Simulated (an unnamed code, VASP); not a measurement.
# ZrC in two plane-wave programs, part 2 of 2

Wanted: the spread between two codes on one cell, functional and k mesh. The cell is generated by rule, not measured, and may not be a known phase. The cell is taken from a series of runs on this material, whose earlier steps may have relaxed, scaled, displaced or heated it; both programs get it as it stands.

VASP 6.6.1 and the unnamed code.

So far: The structure; VASP: zone-centre phonons, PBE.

The structure was built from a prototype and need not be the compound's stable phase.

## 3. The unnamed code: zone-centre phonons, PBE

Level of this step: the unnamed code beside VASP: Kohn-Sham DFT, plane waves, PBE (unnamed code).

The unnamed code runs on its default PAW (the set named soft_2) files.

The same cell, functional and mesh now go to the unnamed code, which takes its cutoff from its data sets.

The input, input.yaml:

```yaml
crystal:
  lattice:
    - [0.0, 2.5452401236, 2.5452401236]
    - [2.5452401236, 0.0, 2.5452401236]
    - [2.5452401236, 2.5452401236, 0.0]
  atoms:
    - { symbol: Zr, position: [0.0, 0.0, 0.0] }
    - { symbol: C, position: [0.25, 0.25, 0.25] }
kpoints:
  mp_grid: { grid: [12, 12, 12] }
hamiltonian:
  xc: pbe
scf:
  occupations: { method: fixed }
output:
  eigenvalues: true
phonons:
  method: dfpt
  dielectric: true
  rigid_motions: translations
  raman: true
```

Command:

```bash
> dft run input.yaml --threads 4 --pin off --max-ram 7168MiB --backend cpu --events-out ev --progress --plain --runs-dir out
```

Numbers of over 12 decimals in the logs are rounded to 6 here.

The program printed:

```text
Engine: dft, aarch64-unknown-linux-gnu
Pseudopotentials: kind: paw
Pseudopotential: Zr, paw, valence charge 12, recommended cutoff 420 eV (normal), Zr.paw
Pseudopotential: C, paw, valence charge 4, recommended cutoff 420 eV (normal), C.paw
Functional definition: PBE
  parameter kappa = 0.804
  parameter beta = 0.066725
  exchange = pbe_x(kappa = kappa, mu = beta*pi^2/3)
  correlation = pbe_c(beta = beta)
Crystal: 2 atoms, lattice volume = 32.977 Å³
Basis set: ecut = 420 eV, 645 PW (Γ), exchange–correlation on 50×50×50 points (8 copies of the dense FFT grid, shifted against one another)
Bands: 12, of which v1, the nominal top of the filled ones, is band 8 counted from 1 (7 counted from 0)
Symmetry: 24 space group operations
k-points: 280 of 1728 (irreducible under 4 space group operations, time reversal used)
Non-local potential: Zr, projectors of the file, l = 0: 3, l = 1: 2, l = 2: 2, l = 3: 2
Non-local potential: C, projectors of the file, l = 0: 2, l = 1: 2, l = 2: 1
PAW form: soft (Blöchl's): semilocal exchange-correlation on the pseudo side does not see the compensation charge
PAW one-centre angular grid: Zr, 590 points (default); XC on 64 Gauss nodes
PAW one-centre angular grid: C, 110 points (default); XC on 64 Gauss nodes
Initial density: superposition of atomic densities (neutral atoms: chi_scale 0, normalization atom), corrected by the library's trained network
Initial wavefunctions: pseudopotential atomic-orbital guess
Functional: x = pbe(κ = 0.804, μ = 0.219515), c = pbe(β = 0.066725)
SCF iter   1: F=—  HF=-4435.271583 eV  |F-HF|=—  |Δ(HF+E_count)|=         —  Δρ=1.01e-2  dr2=5.42e-2  ethr=1.77e-3  ⟨swp⟩=4.0  Hψ=16069  notcnv=0  defer=367
preconditioner: auto → none  [insulator: Δε(μ)=0.601 eV  Ē_g=7.670 eV  n_scr=8 (ndim 8)  ℏωp=18.3 eV  f_vac=0.000  ε∞_Penn≈6.7]
SCF iter   2: F=—  HF=-4435.269073 eV  |F-HF|=—  |Δ(HF+E_count)|=   2.51e-3  Δρ=9.69e-3  dr2=4.24e-2  ethr=3.39e-4  ⟨swp⟩=2.1  Hψ=7050  notcnv=0  defer=550
SCF iter   3: F=—  HF=-4435.259856 eV  |F-HF|=—  |Δ(HF+E_count)|=   9.22e-3  Δρ=1.52e-3  dr2=3.60e-4  ethr=2.65e-4  ⟨swp⟩=2.0  Hψ=4968  notcnv=0  defer=546
SCF iter   4: F=—  HF=-4435.260035 eV  |F-HF|=—  |Δ(HF+E_count)|=   1.79e-4  Δρ=3.56e-4  dr2=2.54e-5  ethr=2.25e-6  ⟨swp⟩=2.4  Hψ=6029  notcnv=0  defer=558
SCF iter   5: F=—  HF=-4435.260028 eV  |F-HF|=—  |Δ(HF+E_count)|=   7.92e-6  Δρ=1.79e-4  dr2=5.75e-6  ethr=1.59e-7  ⟨swp⟩=2.0  Hψ=5532  notcnv=0
SCF iter   6: F=—  HF=-4435.260026 eV  |F-HF|=—  |Δ(HF+E_count)|=   1.18e-6  Δρ=1.79e-5  dr2=5.88e-8  ethr=3.59e-8  ⟨swp⟩=3.0  Hψ=6029  notcnv=0
SCF iter   7: F=—  HF=-4435.260026 eV  |F-HF|=—  |Δ(HF+E_count)|=   3.25e-7  Δρ=1.79e-6  dr2=4.47e-10  ethr=3.67e-10  ⟨swp⟩=2.0  Hψ=5549  notcnv=0
SCF iter   8: F=-4435.260026 eV  HF=-4435.260026 eV  |F-HF|=9.09e-13  |Δ(HF+E_count)|=  6.68e-10  Δρ=1.08e-7  dr2=3.05e-12  ethr=1.00e-12  ⟨swp⟩=6.6  Hψ=14810  notcnv=0
the search or the solves at the SCF's close seem to have found levels that the self-consistency loop had missed (the run counts 4). By its estimate they hold under 1e-12 electrons; where the run keeps them, the occupations were computed again with them
SCF 1 converged in 8 iterations: F = -4435.260026 eV  dr2 = 3.05e-12
  greatest PAW one-centre occupation: 0.996 electrons in one spin orbital (limit 2), on the Zr atom at site 0 (counted from 0), in its partial waves of l = 0
NSCF: frozen V_eff on 280 k-points
NSCF: frozen V_eff on 58 k-points
DFPT response loops at Γ: preconditioner auto → none (the input reference at scf.mixing.eps_inf says where Resta's filter doesn't serve); β = 0.50; Broyden in place of MSR1
── the response to a field inside a basis, on 16×16×16 k-points: an SCF that follows is theirs, and a resumed run solves both again ──
Bands: 9, of which v1, the nominal top of the filled ones, is band 8 counted from 1 (7 counted from 0)
k-points: 408
Initial density: handed on by an earlier stage of this run
Initial wavefunctions: pseudopotential atomic-orbital guess (no wavefunctions were taken with the density)
Eigensolver: Dense (408 Hₖ)
SCF iter   1: F=—  HF=-4435.260007 eV  |F-HF|=—  |Δ(HF+E_count)|=         —  Δρ=1.90e-4  dr2=2.07e-6  ethr=1.00e-1
preconditioner: auto → none  [insulator: Δε(μ)=0.510 eV  Ē_g=5.241 eV  n_scr=8 (ndim 8)  ℏωp=18.3 eV  f_vac=0.000  ε∞_Penn≈13.2]
SCF iter   2: F=—  HF=-4435.260010 eV  |F-HF|=—  |Δ(HF+E_count)|=   2.17e-6  Δρ=9.40e-5  dr2=5.63e-7  ethr=1.29e-8
SCF iter   3: F=—  HF=-4435.260011 eV  |F-HF|=—  |Δ(HF+E_count)|=   1.00e-6  Δρ=4.59e-5  dr2=9.28e-7  ethr=3.52e-9
SCF iter   4: F=—  HF=-4435.260010 eV  |F-HF|=—  |Δ(HF+E_count)|=   1.75e-7  Δρ=6.07e-6  dr2=3.74e-9  ethr=3.52e-9
SCF iter   5: F=—  HF=-4435.260010 eV  |F-HF|=—  |Δ(HF+E_count)|=   3.21e-9  Δρ=1.02e-6  dr2=1.18e-10  ethr=2.34e-11
SCF iter   6: F=-4435.260010 eV  HF=-4435.260010 eV  |F-HF|=9.09e-13  |Δ(HF+E_count)|=  8.37e-11  Δρ=6.65e-8  dr2=8.99e-13  ethr=1.00e-12
SCF 1 converged in 6 iterations: F = -4435.260010 eV  dr2 = 8.99e-13
DFPT response loops at Γ: mixed as the last ones told, above
DFPT response loops at Γ: mixed as the last ones told, above
WARN: field response: ε∞ stands inside a basis, on 16×16×16 points; the force constants stand on the 12×12×12 k-mesh, whose period is 11.16 times the interband length at k = (0.1667, 0.4167, -0.3333), direct gap 0.677 eV, under 14: take them and everything formed from them as unconverged, and compare with a denser kpoints.mp_grid
SCF converged after 8 iterations
Free energy (F): -4435.260026 eV
Harris-Foulkes:  -4435.260026 eV  (|F-HF|=9.09e-13)
Internal energy: -4435.260026 eV  (E = F + TS)
E sigma→0 (E₀):  -4435.260026 eV
Fermi energy:    10.706591 eV
--- Per-component energies (eV) ---
  E_band       = -108.883937
  E_kinetic    = 421.065742
  E_local      = -807.608739  (includes V_loc(G=0)·N_el)
  E_nonlocal   = 105.830735
  E_hartree    = 254.222934
  E_xc         = -210.028026
  E_vxc        = -250.801378  (∫ρ·V_xc dr)
  E_paw        = -3052.305571  (= ΣΔE_a)
  E_vpaw       = -85.816186  (= ΣTr[D̂ρ^β])
  E_aug_tail   = 0.000029  (compensation charges beyond the density's cutoff)
  E_ewald      = -1146.437131
  E_smearing   = -0.000000  (= −TS)
  E_closure    = 0.000000  (closes the sum)
  Σ components = -4435.260026   (vs F -4435.260026, Δ=0.00e0)
--- Band table (eV; the first three rows and the last of 280) ---
  k-point 0: bands = [... 4 lower, 0.8569, 8.4214, 8.4214, 8.4214, 13.7618, 13.7618, 14.0473, 19.0841]
  k-point 1: bands = [... 4 lower, 0.9508, 8.3030, 8.4782, 8.4782, 13.6822, 13.6822, 14.3580, 18.9000]
  k-point 2: bands = [... 4 lower, 1.2030, 8.0712, 8.6249, 8.6249, 13.5405, 13.5405, 15.0785, 18.5349]
  k-point 279: bands = [... 4 lower, 2.5444, 8.0880, 9.3527, 10.6468, 11.2154, 13.7249, 15.2673, 16.4733]
--- Phonons (Γ-DFPT): 2 representative perturbations + reference, on 280 of 1728 k-points (Σ response iterations 6) ---
  k mesh reduced under 4 symmetry operations, with k and −k counted as one. Each operation leaves every solved perturbation unchanged. A smaller set is not considered because the run solves the response to a homogeneous field
  ASR residual: 6.112e-5 → 0.000e0 eV/Å²; symmetrization residual: 2.181e-7 eV/Å²
  ASR residual per site (eV/Å²): 5.40e-5 6.11e-5
  Γ frequencies (cm⁻¹): 0.00 0.00 0.00 512.36 512.36 512.36
  ε∞ (high-frequency dielectric tensor):
       28.845454     0.000000     0.000000
        0.000000    28.845454    -0.000000
        0.000000    -0.000000    28.845454
  ε⁰ (static dielectric tensor: ions relaxed, cell fixed):
       39.332457     0.000000     0.000000
        0.000000    39.332457    -0.000000
        0.000000    -0.000000    39.332457
  ε⁰ − ε∞ (ionic part):
       10.487003     0.000000     0.000000
        0.000000    10.487003    -0.000000
        0.000000    -0.000000    10.487003
  softest optical mode at Γ: 512.36 cm⁻¹; the repairs (sum rule, projections) moved no ω² at Γ by more than (1.19 cm⁻¹)²
  Born effective charges Z* (e; rows j = field, columns β = displacement):
    site 0:
         4.42516    0.00000    0.00000
         0.00000    4.42516    0.00000
        -0.00000    0.00000    4.42516
    site 1:
        -4.42516   -0.00000   -0.00000
        -0.00000   -4.42516   -0.00000
         0.00000   -0.00000   -4.42516
  Z* charge neutrality: 1.828e-4 e pre-enforcement
  solved inside a basis spanned on kpoints, on 16×16×16 k-points transformed towards the longest dipole: ε∞ is read to err by 1.0e-1, Z* by 2.4e-2 e (field_mesh: kpoints solves on kpoints); Z* is corrected for what the basis lacks
  Raman tensors (in the event stream and the table raman_tensors.tsv): an entry may err by 9.3e-1 Å², one of the second-order susceptibility by 4.5e2 pm/V (basis, points and sum rule); their sum over the sites missed zero by 3.796e-4 Å² ahead of its enforcement
  optical modes at Γ without the LO–TO term, one row a degenerate level:
      ω (cm⁻¹)  modes    IR ((D/Å)²/amu)  static Raman (Å⁴/amu)  depolarisation
        512.36      3           127.6972              1977.3277           0.750
  optical modes at Γ + LO–TO along q̂ = [1.0000, 0.0000, 0.0000]:
      ω (cm⁻¹)  modes    IR ((D/Å)²/amu)  static Raman (Å⁴/amu)  depolarisation
        512.36      2            85.1315              1318.2185           0.750
        598.29      1            42.5657            335089.0962           0.750
  optical modes at Γ + LO–TO along q̂ = [0.0000, 1.0000, 0.0000]:
      ω (cm⁻¹)  modes    IR ((D/Å)²/amu)  static Raman (Å⁴/amu)  depolarisation
        512.36      2            85.1315              1318.2185           0.750
        598.29      1            42.5657            335089.0962           0.750
  optical modes at Γ + LO–TO along q̂ = [0.0000, 0.0000, 1.0000]:
      ω (cm⁻¹)  modes    IR ((D/Å)²/amu)  static Raman (Å⁴/amu)  depolarisation
        512.36      2            85.1315              1318.2185           0.750
        598.29      1            42.5657            335089.0962           0.750
```

It took 2.5 min on 4 threads of Arm Neoverse V1, shared host; peak memory 1.6 GiB.

In the SCF lines HF is the Harris–Foulkes energy and dr2 the Hartree energy of the density residual, in eV; the loop may stop once dr2 is under the threshold and the program's other checks hold. Hψ counts applications of the Hamiltonian.

## 4. Side by side

Known differences besides the potentials themselves: fixed occupations in the unnamed code, narrow Gaussian smearing in VASP; VASP's response is taken on the typed mesh, the unnamed code refines its own for the field response alone; the cutoff is 420 eV in the unnamed code and 600 eV in VASP. Total energies have different zeros and are not compared.

Both answers:

```csv
quantity,unnamed code,VASP,difference
ε∞ xx,28.85,28.41,+1.54 %
ε∞ yy,28.85,28.41,+1.54 %
ε∞ zz,28.85,28.41,+1.54 %
Born charge of Zr1 (mean of the diagonal) (e),4.43,4.45,-0.02
Born charge of C2 (mean of the diagonal) (e),-4.43,-4.45,+0.02
optical mode 1 to 3 (cm⁻¹),512.4,514.1,-0.35 %
```

Modes are paired by rising frequency, not by their patterns, so a pair may set unlike modes beside each other; they are those without the splitting of longitudinal modes.

## 5. Outcome

```json
{"r.m.s. difference of the optical zone-centre modes, each program's sorted by frequency (zone-centre phonons, PBE)": "1.8 cm⁻¹", "difference in ε∞ xx (zone-centre phonons, PBE)": "+1.5 %"}
```

In words: The r.m.s. difference of the optical zone-centre modes, each program's sorted by frequency is 1.8 cm⁻¹ (zone-centre phonons, PBE). Among the rows given in per cent, the largest difference of the zone-centre phonons, PBE pair is in ε∞ xx, +1.5 %. Such differences can come from data sets, numerical settings and the points named under the comparisons, not from the functional's error against experiment.

[Lines on the potential files, build, host, timing and source positions are cut from VASP's logs without a mark.]

[Logs are printed without paths, hosts, clocks, repeated set-up lines and the standing remarks that a program may print on its own settings, such as how far it seeks lower states.]

[Hosts, paths, dates, database ids (printed as entryN), source tags and the programs' standing remarks are cut or masked in the printed files.]

[VASP runs that did not converge can be left out without a line of their own.]
